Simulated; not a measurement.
## Mo3Se4: Mo-97 nuclear quadrupole resonance

Cell: an entry of the Crystallography Open Database (COD) whose atoms were relaxed with PBE, the cell held.

Space group R-3:H (No. 148); a = 9.5450, c = 11.2100 Å, γ = 120.00°.

| site | Wyckoff | site symmetry | x | y | z |
| --- | --- | --- | --- | --- | --- |
| Mo | 18f | 1 | 0.8288 | 0.8484 | 0.3944 |
| Se7 | 18f | 1 | 0.9615 | 0.6705 | 0.4181 |
| Se13 | 6c | 3. | 0.0000 | 0.0000 | 0.2138 |

One atom of each set is listed; the run and its k-mesh use a cell of 14 atoms with edges of 6.66, 6.66, 6.66 Å.

The numbers come from a DFT calculation (r2SCAN, plane waves and PAW, scalar-relativistic, 500 eV cutoff, Γ-centred 6×6×6 k-points, Fermi–Dirac smearing 0.05 eV).

Mo-97: I = 5/2, Q = 255.0 mb (year-2017 value). Static lattice, zero field.

Problem. The simulated lines lie at 4.61, 6.18 MHz. What are |C_Q|, η and |V_zz| at Mo?

Solution. For I = 5/2 and η = 0 the lines are 3|C_Q|/20 and twice that; η pulls their ratio below 2. Here |C_Q| = 22.1 MHz, η = 0.66 and |V_zz| = 3.58 × 10²¹ V/m². The calculation gives V_zz positive; the lines don't show the sign. The site has 5 Se at 2.54–2.61 Å; also 4 Mo at 2.68–2.83 Å.

The largest force is 0.4 eV/Å, so the atoms aren't at the calculated equilibrium and relaxing them would move these values. The run finds no gap above 0.1 eV (a metal, or nearly one), so the gradients can move by 10 % or more with the k-mesh. Without spin–orbit coupling (the program notes it for Mo) the gradients can shift by some per cent, and by up to a factor of two, as the program warns.

Time and hardware: the run behind this (14 atoms in its input) took 63 s of wall time on 4 threads of Intel Xeon Platinum 8259CL (Skylake/Cascade Lake), with a peak memory of 2.8 GiB. Launch command: `dft run input.yaml --threads 4 --pin off --max-ram 8192MiB --backend cpu --events-out ev --progress --plain --runs-dir out`. The host was shared, and the program was a development build.
